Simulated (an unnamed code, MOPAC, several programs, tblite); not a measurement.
## What each method gives for LaBi (CsCl type)

LaBi built on the CsCl prototype, relaxed with r2SCAN in the unnamed code, was computed with several methods. The symmetry is Pm-3m (No. 221, cubic); a = 4.049 Å in the conventional setting, 33.18 Å³ an atom. La is surrounded by 8 Bi at 3.51 Å; Bi is surrounded by 8 La at 3.51 Å. (Calculated; spin-unpolarised; the phase may be known or hypothetical.)

```cif
data_structure
_symmetry_space_group_name_H-M 'Pm-3m'
_symmetry_Int_Tables_number 221
_cell_length_a 4.0486
_cell_length_b 4.0486
_cell_length_c 4.0486
_cell_angle_alpha 90.000
_cell_angle_beta 90.000
_cell_angle_gamma 90.000
_cell_volume 66.36
loop_
_atom_site_label
_atom_site_type_symbol
_atom_site_symmetry_multiplicity
_atom_site_Wyckoff_symbol
_atom_site_fract_x
_atom_site_fract_y
_atom_site_fract_z
_atom_site_occupancy
La1 La 1 a 0.00000 0.00000 0.00000 1
Bi1 Bi 1 b 0.50000 0.50000 0.50000 1
```

Gaps and times are for a single point on this cell; volume and bulk modulus come from each method's own relaxation or energy curve at fixed shape. Times are rough, from shared hosts (Arm Neoverse V2), and each method has its own mesh and cell size. PM6 (MOPAC): levels, charges or heat of formation failed a check of plausibility, so no values are given. PM6 (MOPAC), PM7 (MOPAC), GFN1-xTB (tblite), GFN2-xTB (tblite) treat a cluster of cells at its zone centre, which samples few k points: where these miss a band edge, the gap comes out too large for that reason alone. Gaps from k meshes are read at a limited set of points (mesh, symmetry points, PBE's band edges), so each method's own least gap may be somewhat smaller. xTB and the PM methods were fitted mostly to molecules, and can miss a solid's gap by electronvolts. d marks a direct gap, i an indirect one (no mark: not told apart), a dash a value that wasn't computed or didn't pass its checks.

```csv
method,kind,gap (eV),own volume (Å³/atom),bulk modulus (GPa),atoms computed,processor time
light PBE (260 eV and a coarse mesh),light plane-wave,overlap 0.23,–,–,2,0.66 s
GFN1-xTB (tblite),tight binding,0,–,–,16,–
GFN2-xTB (tblite),tight binding,0,–,–,16,–
PBE,semilocal,overlap 0.55,33.27,49,2,2 s
PM6 (MOPAC),semi-empirical,–,–,–,16,–
r2SCAN,semilocal,overlap 0.35,33.18,54,2,4.4 s
PM7 (MOPAC),semi-empirical,3.65,–,–,16,–
```

Runs without a result: PBE/single zeta (GPAW) (single point).

With PBE and r2SCAN the bands overlap or touch, or nearly. Semilocal functionals can close a real gap, so this doesn't show a metal; small gaps of other methods may in turn close between the points read or with spin-orbit coupling, and the solid may be a semimetal.

Spin-orbit coupling is left out; in compounds of Pb, Bi, Tl or Hg it can lower a gap by up to about 1 eV, split its edges or invert the bands.
